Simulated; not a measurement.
# Structures of YB$_{3}$: which is lowest?

Plane-wave DFT with scalar-relativistic PAW potentials, cutoff 420 eV, Γ-centred meshes chosen by cell and gap, Gaussian smearing with energies taken to zero width. Every cell was relaxed (cell and atoms) in a run of its own, within the symmetry of its start. Functional: PBE.

Relaxed structures (starts from databases or built by putting these elements on another compound's sites):
A. Fm-3m, 4 atoms in the computed cell, a = 5.690 Å; sites (symmetry × multiplicity) Y m-3m × 4, B -43m × 8 + m-3m × 4; start: built
B. I4/mmm, 4 atoms in the computed cell, a = 3.574 Å, c = 7.589 Å; sites (symmetry × multiplicity) Y 4/mmm × 2, B -4m2 × 4 + 4/mmm × 2; start: built

**Question.** Rank them by energy. Could pressure change the order?

**Answer.**
| structure | group | E − E(lowest) (meV/atom) | V (Å³/atom) | gap on mesh (eV) |
| --- | --- | --- | --- | --- |
| B | I4/mmm | 0.0 | 12.12 | 0.00 |
| A | Fm-3m | 32 | 11.51 | 0.00 |

B is lowest, 32 meV/atom under A. A is denser by 0.60 Å³/atom, so pressure favours it: ΔE/ΔV, with ΔE in eV and 1 eV/Å³ = 160.2 GPa, gives about 8 GPa for equal enthalpy if both cells were rigid, a rough figure since the two compress differently. Other structures may lie lower than all of these, and vibrations aren't counted.

Timing: of two timed runs behind this (PBE cell relaxation; inputs of 4 atoms), the shorter took 16 s of wall time and the longer 38 s, on one thread of Arm Neoverse V1 or Intel Xeon 6975P-C (Granite Rapids). Launch command: `dft run input.yaml --threads 1 --pin off --max-ram 2560MiB --backend cpu --events-out ev --progress --plain --runs-dir out`. The hosts were shared with other jobs. The program was a development build.
